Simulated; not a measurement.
Method: DFT PBE, scalar-relativistic, plane waves, PAW. All cells share a 420 eV cutoff and Γ-centred k meshes spaced about 0.3 Å⁻¹ or finer (0.25 for metals, 2π included). No spin polarisation.

Relaxed structures of PdPtSe2, with energies over the first row. Coordination counts Se atoms around Pd and Pt (those within 1.25 times the shortest such distance or 1.15 times the sum of covalent radii, 1.27 where that leaves under three).

```tsv
#	form	sites	V (Å³/atom)	coordination	ΔE (meV/atom)
1	P4_2/m	Pd 4j; Pt 2c, 2e; Se 8k	20.5	Pd 4, Pt 4	0
2	P4_2/m	Pd 2c, 2e; Pt 4j; Se 8k	20.4	Pd 4, Pt 4	2
3	Pmmm	Pd 1e; Pt 1d; Se 2q	22.4	Pd 4, Pt 4	9
4	P-3m1	Pd 1b; Pt 1a; Se 2d	19.0	Pd 6, Pt 6	128
```

A further structure, relaxed alike:

```yaml
crystal:
  lattice:
    - [3.74083, 0.00000, 0.00000]
    - [0.00000, 3.54597, 3.58602]
    - [0.00000, -3.54597, 3.58602]
  atoms:
    - { symbol: Pd, position: [0.00000, 0.37073, 0.37073] }
    - { symbol: Pt, position: [0.50000, 0.69555, 0.69555] }
    - { symbol: Se, position: [0.00000, 0.88463, 0.44113] }
    - { symbol: Se, position: [0.00000, 0.44113, 0.88463] }
```

Question: Place it among the others.

Answer: It is the highest, 152 meV/atom above row 1, with space group Amm2 (No. 38) and 23.8 Å³/atom. Counting Se atoms around Pd and Pt, this cell and row 1 both have Pd 4, Pt 4. Pd has 4 Se at 2.47–2.62 Å and 2 Pt at 2.99 Å; Pt has 4 Se at 2.45 Å and 2 Pd at 2.99 Å; around Se lie 2 Pt at 2.45 Å and 2 Pd at 2.47–2.62 Å.

The k mesh leaves some 4 meV/atom of noise in the energy of each metallic cell. These runs have no spin–orbit coupling, which can matter for Pt. Trial moments fell under 0.15 μB along the way in P4_2/m, Pmmm, P-3m1 and Amm2; another start might hold them. With atoms moved at random, row 1 and row 3 came back. Row 2, row 4 and the further cell had no clear such test and can be saddle points.

Wall-clock times with 4 to 16 atoms in the input, where recorded: PBE single point (10 runs), 5.3 to 95 s each; PBE cell relaxation (5 runs), 24 s to 4.7 min each. They ran on one thread of AMD EPYC 9R45 (Zen 5). Launch command: `dft run input.yaml --threads 1 --pin off --max-ram 2560MiB --backend cpu --events-out ev --progress --plain --runs-dir out`. Each time covers all that its run computed. The hosts were shared, and the program was a development build.
